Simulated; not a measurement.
Strain and the gap of GeSnClCl (chair-type functionalised monolayer)

GeSnClCl as a chair-type functionalised monolayer, relaxed with r2SCAN in a PAW code. The sheet's in-plane cell has a = 4.463 Å, b = 4.463 Å (γ = 120.0°), and its outermost atoms lie 5.22 Å apart along the normal. Ge is surrounded by 1 Cl at 2.18 Å and 3 Sn at 2.67 Å; Sn is surrounded by 1 Cl at 2.34 Å and 3 Ge at 2.67 Å; Cl is surrounded by 1 Ge at 2.18 Å; Cl is surrounded by 1 Sn at 2.34 Å.

The axes x, y and z are those of this cell:
```
CELL_PARAMETERS angstrom
4.46288 0.00000 0.00000
-2.23144 3.86496 0.00000
0.00000 0.00000 34.36067
ATOMIC_POSITIONS crystal
Ge 0.33333 0.66667 0.30103
Sn 0.66667 0.33333 0.28071
Cl 0.33333 0.66667 0.36438
Cl 0.66667 0.33333 0.21260
```
Periodic in the plane only; c spans the vacuum.

Unstrained: HSE06 gives a direct gap of 0.505 eV at Γ. Meshes: HSE06 6×6×1. Strains are changes of length per length. After each strain the atoms were relaxed again with r2SCAN within the symmetry that the strain leaves, so tilts or polar shifts that break it weren't tested; points keep the names that they have in the unstrained zone. (Calculated; spin-unpolarised; the phase may be known or hypothetical.)

Changes of the least gap in eV (an overlap counts as a negative gap):
```tsv
strain	area change (%)	space group	HSE06
uniaxial +5.0 % along y	+5.0	–	-0.481
in-plane biaxial -2.0 %	-4.0	–	+0.353
uniaxial +2.5 % along x	+2.5	–	-0.340
in-plane biaxial +2.5 %	+5.1	–	-0.451
```

Uniaxial +5.0 % along y, other directions held. HSE06: the gap goes from 0.505 to 0.024 eV (-0.481 eV); it turns from direct (Γ) to indirect (Γ–M (0.08) → Γ); so small a gap is at the limit of these settings.

In-plane biaxial -2.0 %. HSE06: the gap goes from 0.505 to 0.858 eV (+0.353 eV). For HSE06, dE_g/d ln A = -8.7 eV over this step.

Uniaxial +2.5 % along x, other directions held. HSE06: the gap goes from 0.505 to 0.165 eV (-0.340 eV).

In-plane biaxial +2.5 %. HSE06: the gap goes from 0.505 to 0.054 eV (-0.451 eV); so small a gap is at the limit of these settings. For HSE06, dE_g/d ln A = -9.1 eV over this step.

Spin-orbit coupling is left out, which matters wherever the heavy atoms make up the band edges.

Where an edge lies off the special points, it is a point of the mesh or the k point where a search put PBE's edge or least direct gap, reused for the other functionals, whose own edges may lie a little apart.

The meshes of the hybrids are coarse, so their gaps aren't converged to the digits shown.

Time and hardware: 5 timed runs behind this (HSE06 single point; inputs of 4 atoms) took 2.8 to 6.4 min of wall time each (median 4.2 min), on 4 threads of Intel Xeon 6975P-C (Granite Rapids). Launch command: `dft run input.yaml --threads 4 --pin off --max-ram 5529MiB --backend cpu --events-out ev --progress --plain --runs-dir out`. The hosts were shared, and the program was a development build.
